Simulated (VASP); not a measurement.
# BeSe in VASP: one cell, several levels of theory

Aim: gap, levels, forces and stress of BeSe (zincblende), under -4.2 % biaxial strain in the (111) plane, free along [111] at fixed geometry. Runs: PBE, r2SCAN. The results are then set beside those of the unnamed code for the same cell.

Code: VASP 6.6.1. PAW datasets, plane waves. No spin polarisation and no zero-point or thermal motion.

**1. Starting point**

The cell comes from an earlier relaxation with r2SCAN in another program, then strained, with the atoms relaxed again.

Space group R3m (No. 160), trigonal; conventional cell a = 3.498 Å, c = 9.087 Å, 16.04 Å³ an atom. Around Be lie 4 Se at 2.17–2.23 Å; around Se lie 4 Be at 2.17–2.23 Å.

Coordinates:

Space group R3m:H (No. 160). a = 3.498 Å, b = 3.498 Å, c = 9.087 Å, α = 90.00°, β = 90.00°, γ = 120.00°
```
atom  site  symmetry       x       y       z
  Be    3a        3m  0.6667  0.3333  0.3310
  Se    3a        3m  0.6667  0.3333  0.0856
```

**2. PBE**

INCAR

```
ENCUT = 520.000000
SIGMA = 0.020000
EDIFF = 1.00e-07
GGA = PE
PREC = Accurate
IBRION = -1
ISIF = 2
ISMEAR = -1
NBANDS = 11
NELM = 120
NSW = 0
LASPH = .TRUE.
LCHARG = .FALSE.
LWAVE = .FALSE.
LREAL = .FALSE.
```

KPOINTS

```
KPOINTS created by Atomic Simulation Environment
0
Gamma
8 8 8
0 0 0
```

KPOINTS_OPT

```
special points
6
Reciprocal
0.0000000000 0.0000000000 0.0000000000 1
-0.5000000000 -0.5000000000 0.0000000000 1
-0.3750000000 -0.3750000000 0.2500000000 1
-0.3750000000 0.0000000000 0.3750000000 1
0.0000000000 0.0000000000 0.5000000000 1
-0.5000000000 -0.2500000000 0.2500000000 1
```

POSCAR

```
Be Se
 1.0000000000000000
     0.0999355585000000    2.5730836561000001    2.5730836561000001
     2.5730836561000001    0.0999355585000000    2.5730836561000001
     2.5730836561000001    2.5730836561000001    0.0999355585000000
 Be  Se
   1   1
Cartesian
  0.0120850504904467  0.0120850504904467  0.0120850504904467
  1.2994406671845529  1.2994406671845529  1.2994406671845531
```

The run uses the recommended PBE PAW datasets (8 valence electrons a neutral cell).

Command:

```
$ mpirun -np 1 vasp_std
```

Standard output, without the iteration lines:

```text
POSCAR found type information on POSCAR BeSe
 POSCAR found :  2 types and       2 ions
 LDA part: xc-table for (Slater+PW92), standard interpolation
 POSCAR, INCAR and KPOINTS ok, starting setup
 FFT: planning ... GRIDC
 FFT: planning ... GRID_SOFT
 FFT: planning ... GRID
 WAVECAR not read
 entering main loop
 Start KPOINTS_OPT (optional k-point list driver)
k-point batch [1-6\6]
```

OSZICAR:

```text
N       E                     dE             d eps       ncg     rms          rms(c)
DAV:   1     0.225544324293E+02    0.22554E+02   -0.36458E+03  1430   0.613E+02
DAV:   2    -0.768676190938E+01   -0.30241E+02   -0.28927E+02  1890   0.112E+02
DAV:   3    -0.892293297919E+01   -0.12362E+01   -0.12340E+01  1829   0.230E+01
DAV:   4    -0.892806049582E+01   -0.51275E-02   -0.51269E-02  1715   0.168E+00
DAV:   5    -0.892807578685E+01   -0.15291E-04   -0.15291E-04  1805   0.943E-02    0.369E+00
DAV:   6    -0.881066526902E+01    0.11741E+00   -0.66144E-02  1713   0.139E+00    0.226E+00
DAV:   7    -0.876627932593E+01    0.44386E-01   -0.11570E-01  1827   0.179E+00    0.291E-01
DAV:   8    -0.876756181388E+01   -0.12825E-02   -0.42808E-03  1610   0.417E-01    0.593E-02
DAV:   9    -0.876761840766E+01   -0.56594E-04   -0.98858E-05  1954   0.656E-02    0.201E-02
DAV:  10    -0.876764232460E+01   -0.23917E-04   -0.19817E-05  1614   0.277E-02    0.918E-03
DAV:  11    -0.876764539865E+01   -0.30740E-05   -0.35291E-06  1822   0.118E-02    0.214E-03
DAV:  12    -0.876764559567E+01   -0.19702E-06   -0.27887E-07  1673   0.322E-03    0.416E-04
DAV:  13    -0.876764560479E+01   -0.91213E-08   -0.37287E-08  1653   0.117E-03
   1 F= -.87676456E+01 E0= -.87676456E+01  d E =-.413844E-12
       N       E                     dE             ncg
DAV:   1     0.724310626243E+03   -0.16660E+04      132
DAV:   2     0.556680085648E+03   -0.16763E+03      193
DAV:   3     0.551632674815E+03   -0.50474E+01      165
DAV:   4     0.551615408479E+03   -0.17266E-01      180
DAV:   5     0.551615362918E+03   -0.45561E-04      165
DAV:   6     0.551615362641E+03   -0.27746E-06      166
DAV:   7     0.551615362639E+03   -0.21589E-08      165
```

The lines after F= are the extra pass for the points of KPOINTS_OPT, at fixed density; their E is not a total energy.

OUTCAR, selected sections:

```text
k-points           NKPTS =     65   k-points in BZ     NKDIM =     65   number of bands    NBANDS=     11

   NELECT =       8.0000    total number of electrons

   dimension x,y,z NGX =    28 NGY =   28 NGZ =   28
   dimension x,y,z NGXF=    56 NGYF=   56 NGZF=   56

  energy-cutoff  :      520.00
  volume of cell :       32.09
      direct lattice vectors                 reciprocal lattice vectors
     0.099935558  2.573083656  2.573083656    -0.206022738  0.198320213  0.198320213
     2.573083656  0.099935558  2.573083656     0.198320213 -0.206022738  0.198320213
     2.573083656  2.573083656  0.099935558     0.198320213  0.198320213 -0.206022738

 k-points in reciprocal lattice and weights: KPOINTS created by Atomic Simulation Env
   0.00000000  0.00000000  0.00000000       0.002
   0.12500000  0.00000000  0.00000000       0.012
   0.25000000  0.00000000  0.00000000       0.012
   0.37500000  0.00000000  0.00000000       0.012
   0.50000000  0.00000000  0.00000000       0.006
   0.12500000  0.12500000  0.00000000       0.012
   0.25000000  0.12500000  0.00000000       0.023
   0.37500000  0.12500000  0.00000000       0.023
[... 57 more k-points ...]

 E-fermi :   4.5937

 k-point     1 :       0.0000    0.0000    0.0000
  band No.  band energies     occupation
      1     -10.2603      2.00000
      2       3.5645      2.00000
      3       4.1352      2.00000
      4       4.1352      2.00000
      5       7.9871      0.00000
      6       9.1878      0.00000
      7       9.1878      0.00000
      8       9.2495      0.00000
      9      16.3354      0.00000
     10      16.6498      0.00000
     11      16.6498      0.00000

 k-point     2 :       0.1250    0.0000    0.0000
  band No.  band energies     occupation
      1     -10.0850      2.00000
      2       2.6693      2.00000
      3       3.4200      2.00000
      4       3.8661      2.00000
      5       8.2403      0.00000
      6       9.2412      0.00000
      7       9.5691      0.00000
      8      10.7012      0.00000
      9      15.4240      0.00000
     10      15.7629      0.00000
     11      16.4438      0.00000

 k-point     3 :       0.2500    0.0000    0.0000
  band No.  band energies     occupation
      1      -9.6026      2.00000
      2       0.4241      2.00000
      3       2.9853      2.00000
      4       3.3503      2.00000
      5       8.3862      0.00000
      6       9.6458      0.00000
      7      10.0776      0.00000
      8      12.7659      0.00000
      9      14.9275      0.00000
     10      15.6635      0.00000
     11      16.2282      0.00000

 k-point     4 :       0.3750    0.0000    0.0000
  band No.  band energies     occupation
      1      -8.9920      2.00000
      2      -1.4038      2.00000
      3       2.6636      2.00000
      4       2.9461      2.00000
      5       8.3259      0.00000
      6       9.7537      0.00000
      7      10.0795      0.00000
      8      13.8043      0.00000
      9      15.8316      0.00000
     10      17.2026      0.00000
     11      17.2942      0.00000

 k-point     5 :       0.5000    0.0000    0.0000
  band No.  band energies     occupation
      1      -8.6753      2.00000
      2      -2.1424      2.00000
      3       2.5493      2.00000
      4       2.8000      2.00000
      5       8.2866      0.00000
      6       9.6869      0.00000
      7       9.9893      0.00000
      8      13.9548      0.00000
      9      17.1168      0.00000
     10      18.7632      0.00000
     11      19.0917      0.00000

 k-point     6 :       0.1250    0.1250    0.0000
  band No.  band energies     occupation
      1     -10.0360      2.00000
      2       2.6920      2.00000
      3       3.1564      2.00000
      4       3.4870      2.00000
      5       8.3027      0.00000
      6       9.5530      0.00000
      7      10.1747      0.00000
      8      10.4697      0.00000
      9      14.1682      0.00000
     10      16.9796      0.00000
     11      17.0903      0.00000

 k-point     7 :       0.2500    0.1250    0.0000
  band No.  band energies     occupation
      1      -9.6630      2.00000
      2       1.1136      2.00000
      3       2.4993      2.00000
      4       3.0409      2.00000
      5       8.4207      0.00000
      6      10.1443      0.00000
      7      10.6844      0.00000
      8      11.5245      0.00000
      9      14.2638      0.00000
     10      16.6476      0.00000
     11      17.5122      0.00000

 k-point     8 :       0.3750    0.1250    0.0000
  band No.  band energies     occupation
      1      -9.0855      2.00000
      2      -0.7482      2.00000
      3       2.1920      2.00000
      4       2.4593      2.00000
      5       8.5389      0.00000
      6      10.2120      0.00000
      7      10.8956      0.00000
      8      12.5762      0.00000
      9      15.8939      0.00000
     10      16.9004      0.00000
     11      18.0224      0.00000

 k-point     9 :       0.5000    0.1250    0.0000
  band No.  band energies     occupation
      1      -8.6250      2.00000
      2      -1.8659      2.00000
      3       1.9548      2.00000
      4       2.2633      2.00000
      5       8.5952      0.00000
      6      10.0247      0.00000
      7      10.6024      0.00000
      8      14.2277      0.00000
      9      16.3731      0.00000
     10      17.6859      0.00000
     11      19.0333      0.00000

 k-point    10 :      -0.3750    0.1250   -0.0000
  band No.  band energies     occupation
      1      -8.7156      2.00000
      2      -1.6619      2.00000
      3       1.8041      2.00000
      4       2.5678      2.00000
      5       8.7794      0.00000
      6      10.0168      0.00000
      7      10.3568      0.00000
      8      13.8136      0.00000
      9      15.7889      0.00000
     10      16.9485      0.00000
     11      19.4508      0.00000

 k-point    11 :      -0.2500    0.1250   -0.0000
  band No.  band energies     occupation
      1      -9.2572      2.00000
      2      -0.2670      2.00000
      3       2.0127      2.00000
      4       3.0687      2.00000
      5       8.8720      0.00000
      6       9.9665      0.00000
      7      10.3327      0.00000
      8      12.4209      0.00000
      9      14.1922      0.00000
     10      16.9148      0.00000
     11      18.4848      0.00000

 k-point    12 :      -0.1250    0.1250    0.0000
  band No.  band energies     occupation
      1      -9.7980      2.00000
      2       1.5446      2.00000
      3       2.6845      2.00000
      4       3.5298      2.00000
      5       8.5047      0.00000
      6       9.5528      0.00000
      7       9.9889      0.00000
      8      11.7422      0.00000
      9      14.1469      0.00000
     10      15.7782      0.00000
     11      17.6772      0.00000

 k-point    13 :       0.2500    0.2500    0.0000
  band No.  band energies     occupation
      1      -9.4196      2.00000
      2       0.8765      2.00000
      3       1.9163      2.00000
      4       2.4026      2.00000
      5       7.6299      0.00000
      6       9.8475      0.00000
      7      11.9568      0.00000
      8      12.2365      0.00000
      9      14.6184      0.00000
     10      17.9855      0.00000
     11      18.6385      0.00000

 k-point    14 :       0.3750    0.2500    0.0000
  band No.  band energies     occupation
      1      -8.9510      2.00000
      2      -0.2694      2.00000
      3       1.5524      2.00000
      4       1.6722      2.00000
      5       7.5922      0.00000
      6       9.8856      0.00000
      7      12.3647      0.00000
      8      12.9099      0.00000
      9      16.5550      0.00000
     10      18.4558      0.00000
     11      19.0647      0.00000

 k-point    15 :       0.5000    0.2500    0.0000
  band No.  band energies     occupation
      1      -8.4855      2.00000
      2      -1.2207      2.00000
      3       0.7692      2.00000
      4       1.5649      2.00000
      5       7.7509      0.00000
      6      11.6158      0.00000
      7      12.0476      0.00000
      8      12.8093      0.00000
      9      16.7226      0.00000
     10      18.4662      0.00000
     11      19.3096      0.00000

 k-point    16 :      -0.3750    0.2500   -0.0000
  band No.  band energies     occupation
      1      -8.3881      2.00000
      2      -1.3754      2.00000
      3       0.2766      2.00000
      4       1.9240      2.00000
      5       8.1680      0.00000
      6      11.4985      0.00000
      7      12.3554      0.00000
      8      14.1197      0.00000
      9      14.5919      0.00000
     10      16.0536      0.00000
     11      20.4072      0.00000

[... the tables of k-points 17 to 65 left out ...]

  Total        1.4456860      1.4456860      1.4456860     -0.6152844     -0.6152844     -0.6152844
  in kB       72.1850900     72.1850900     72.1850900    -30.7219955    -30.7219955    -30.7219955
  external PRESSURE =      72.1850900 kB  Pullay stress =       0.0000000 kB

 POSITION                                       TOTAL-FORCE (eV/Angst)
 -----------------------------------------------------------------------------------
      0.01209      0.01209      0.01209         0.011385      0.011385      0.011385
      1.29944      1.29944      1.29944        -0.011385     -0.011385     -0.011385
 -----------------------------------------------------------------------------------
    total drift:                               -0.000024     -0.000024     -0.000024

  FREE ENERGIE OF THE ION-ELECTRON SYSTEM (eV)
  ---------------------------------------------------
  free  energy   TOTEN  =        -8.7676456048 eV

  energy  without entropy=       -8.7676456048  energy(sigma->0) =       -8.76764560
```

Hardware: 1 MPI rank of Intel Xeon Platinum 8488C, shared host.

The levels at the points of KPOINTS_OPT are read from vasprun.xml.

Band energies at the special points (eV, zero at the top of v, the last band that the electrons fill by count):

```csv
point,v−1,v,c,c+1
Γ,0.00,0.00,3.85,5.05
X,-3.30,-2.80,2.23,4.03
U,-4.61,-2.35,3.73,6.27
K,-4.48,-2.81,3.24,7.23
L,-1.59,-1.34,4.15,5.55
W,-4.31,-3.77,5.84,6.86
```

PBE gives an indirect gap of 2.23 eV, from Γ to X; the least direct gap is 3.85 eV. The pressure is 7.22 GPa, and the largest force is 0.020 eV/Å, on atom 1 (Be).

(Part 1 of 2 ends here.)

Wall time of the runs with 2 atoms in the input: PBE single point, 24 s; r2SCAN single point, 71 s. They ran on one MPI rank of Intel Xeon Platinum 8488C. Each time covers all that its run computed. The machines were shared, so the times are rough.
